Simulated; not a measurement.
## Kick test of a cell of MgS

The cell was reached from a generator's guess, though it ends in a space group that the Crystallography Open Database lists for this formula.

Computed with DFT PBE, scalar-relativistic, plane waves, PAW. Settings: cutoff 420 eV, Γ-centred mesh 8×8×8 on the computed 2-atom cell, Gaussian smearing of 0.02 eV; no spin polarisation.

The cell below (2 atoms, space group Fm-3m (No. 225)) is relaxed within its symmetry.

```xyz
2
Lattice="0.0000 2.6150 2.6150 2.6150 0.0000 2.6150 2.6150 2.6150 0.0000" Properties=species:S:1:pos:R:3 pbc="T T T"
Mg    0.0000    0.0000    0.0000
S     2.6150    2.6150    2.6150
```

For the test a repeat of it with 4 atoms (edges 3.70, 3.70, 6.41 Å) was strained at random (σ = 1.5 % a component), the atoms were moved at random (σ = 0.10 Å), and all was relaxed again on a coarse 6×6×6 mesh (in the run’s order of axes) with 0.10 eV smearing, with no symmetry imposed.

Question: Does it come back?

Answer: It returns, within 1 meV/atom of the unmoved cell on that mesh and with the same symmetry when read at 0.1 Å. So it is stable against the distortions that fit this cell and that this random move excites. Modes that don't fit the cell aren't tested.

Wall-clock times, where recorded: PBE single point (4 atoms), 2.6 s; PBE cell relaxation (2 runs, 2 to 4 atoms), 2.7 to 53 s each. They ran on one thread of Arm Neoverse V2. This isn't a like-for-like benchmark. The hosts were shared, and the program was a development build.
